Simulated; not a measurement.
All numbers below come from an electronic-structure code, DFT PBE, scalar-relativistic, plane waves, PAW. Settings of the last relaxation (8-atom cell): 420 eV, 8×8×4 k points, Gaussian smearing of 0.02 eV, no spin polarisation.

Formation energies are uncorrected and count from the elements' standard states at the same level.

Task: Give a relaxed trial structure of a monoclinic narrow-gap semiconductor that holds Te and 2 more elements, with a gap near 0.4 eV, a formation energy near −0.12 eV/atom and a density near 5.89 g/cm³, in a cell of 8 atoms. Its symmetry should be Pm (No. 6).

Result: SnGe3Te4, space group Pm (No. 6). Sn is surrounded by 5 Te at 3.03–3.11 Å and 1 Te at 3.40 Å; around Ge on its first site lie 3 Te at 2.81–2.91 Å and 3 Te at 3.32–3.34 Å; Ge on its second site is surrounded by 3 Te at 2.80–2.89 Å, 2 Te at 3.33 Å and 1 Te at 3.54 Å; around Te on its first site lie 3 Ge at 2.85–2.91 Å, 2 Ge at 3.32 Å and 1 Sn at 3.40 Å; 4 more sites not described.

```
Sn Ge Te
1.0
     4.43823    0.00000    0.00000
     0.00000    4.31303    0.00000
    -0.15420    0.00000   12.46622
Sn Ge Te
1 3 4
Direct
  0.28128 0.00000 0.88259
  0.79169 0.50000 0.63323
  0.71920 0.50000 0.14138
  0.17119 0.00000 0.38238
  0.22604 0.00000 0.61009
  0.78248 0.50000 0.85895
  0.73964 0.50000 0.36586
  0.28850 0.00000 0.12551
```

* Volume per atom: 29.83 Å³
* Density: 5.89 g/cm³
* Formation energy: −0.122 eV/atom
* Gap on the 8×8×4 mesh of the 8-atom cell: 0.44 eV

The structure comes from a proposed guess, relaxed at this level; another structure or a mixture of phases may lie lower. Other answers may fit too; this one was computed.

These runs have no spin–orbit coupling, which can matter for Te. Kohn–Sham gaps at this level usually fall short of measured ones. The missing spin–orbit coupling can work the other way here. The reference form of Te is held partly by dispersion forces, which this level lacks. A structure relaxed within its symmetry needn't be a true minimum.

Of two of the runs behind this (PBE cell relaxation; inputs of 8 atoms), the shorter took 1.9 min of wall time and the longer 14 min, on 1 to 4 threads of Intel Xeon at 2.5 GHz (Skylake/Cascade Lake). Launch command of the longer: `dft run input.yaml --threads 1 --pin off --max-ram 2560MiB --backend cpu --events-out ev --progress --plain --runs-dir out`. The hosts were shared, so the times are rough. The program was a development build.
